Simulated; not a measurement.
## EuP (WC-type structure)

The computed numbers are results of PBEsol, scalar-relativistic (collinear spin) in a plane-wave PAW code at 420 eV, Γ-centred 10×10×8 mesh, 0.05 eV Gaussian smearing; PAW files: the program's generated set soft_2.

```
CELL_PARAMETERS angstrom
4.05781 0.00000 0.00000
-2.02891 3.51417 0.00000
0.00000 0.00000 3.50806
ATOMIC_POSITIONS crystal
Eu 0.00000 0.00000 0.00000
P 0.66667 0.33333 0.50000
```

This is a trial structure: such lanthanide and actinide compounds mostly take the rock-salt structure.

Magnetic state: ferromagnetic, site spin moments Eu 6.43; P -0.25 μB.

Path: Γ–M–K–Γ–A–L–H–A | L–M | H–K, with Γ = (0.000, 0.000, 0.000), M = (0.500, 0.000, 0.000), K = (0.333, 0.333, 0.000), A = (0.000, 0.000, 0.500), L = (0.500, 0.000, 0.500), H = (0.333, 0.333, 0.500) in reciprocal vectors of the calculation's cell.

Bands as a text map, energy in eV from the Fermi level (dashes), each leg drawn with the same width, + spin up, o spin down, # both:
```
  3.71 |o#oo  oooooo#o o+ oo#o## +oooooooooooooooooooo#oooooo oooooooooooo 
  3.43 |+ oooo      ooo+  oo +  oo   oo#              ooo    o          #oo
  3.14 | o           +#ooo  o oo+o ooo           oo    +oo         oo    +#
  2.86 |o            o#      o  # o  o+        oo  o    o    o       ooooo#
  2.57 |             + o         +++++o   ooooo +++    o++ooo o    +++  ++ 
  2.29 |            #  +       #     + ooo +++++   +ooo + ++++        ++   
  2.00 |           #    o             +   +         +  +      +o           
  1.71 |++        o     +o  ++#        +++           ++        +           
  1.43 |  +ooo   o+       o#                                    o          
  1.14 |ooo+  ooo+       ++ oo                                  +oo        
  0.86 |  o#++  +        ++#                                     +         
  0.57 |+++ o +++++++++++ o ++                                   ++      ++
  0.29 |    +#oo#ooooooooo    #  ++++++                +++     +++o       o
  0.00 |--++-----++------+++---++------++-------+##+++++-----++++o-#---++o-
 -0.29 |++++#####+++++++++++++++++####+++++++++##++##+++##++++++###+#++++++
 -0.57 |++##+++++#+++++++###+++###+++##+++++++#++++++####++++++#+++++#  #++
 -0.86 |##++++++++o     o ++###+++++++ o     o+      ++#++    o++++  +  +  
 -1.14 | #        +o    ++  #         ++#o  #+         +    o##       o#   
 -1.43 |  #        +#o #        #       +###          #   ###+        #    
 -1.71 |             +#    #              ++#        o    +++         +#o##
 -2.00 |   #              o                  #       +               # ##  
 -2.29 |    o             +      #            #######              ## # +o 
 -2.57 |    +       oo#oo#               o####+### ##o    ####o     ##   +#
 -2.86 |     #o ooo#++ ++         o     o+        #  +        +#oo #       
 -3.14 |      +#+++               +    o+             #         ++#        
 -3.43 |                           o  #+               #                   
 -3.71 |                           +##                  ##                 
 -4.00 |                                                                   
        Γ      M      K      Γ      A      L      H      AL       MH      K
```

**Question.** By these bands, is it a metal or an insulator, and if it has a gap, where are the band edges on this path?

**Answer.** A metal: bands cross the Fermi level.

Without a U the 4f levels of Eu lie too near the Fermi level, so their share of the states there, and what hangs on it, is overstated. For elements this heavy, spin–orbit coupling would shift levels and gaps; it isn't included here. The run wasn't fully tested for a lower electronic state. Site moments are of spin, integrated over atomic spheres. For an f⁶ shell, the formal count of Eu here, Hund's rules give L = S = 3 and J = 0, a non-magnetic ion. Spin-polarised DFT, with or without U, favours a large spin moment instead, a known failure, so moments and magnetic energies here aren't predictions. Only parallel moments were tried, so the real magnetic order may be another.

Time and hardware: the run behind this (2 atoms in its input, 2 SCF iterations) took 19 s (wall time) on 4 threads (processor not recorded). The program was a development build.
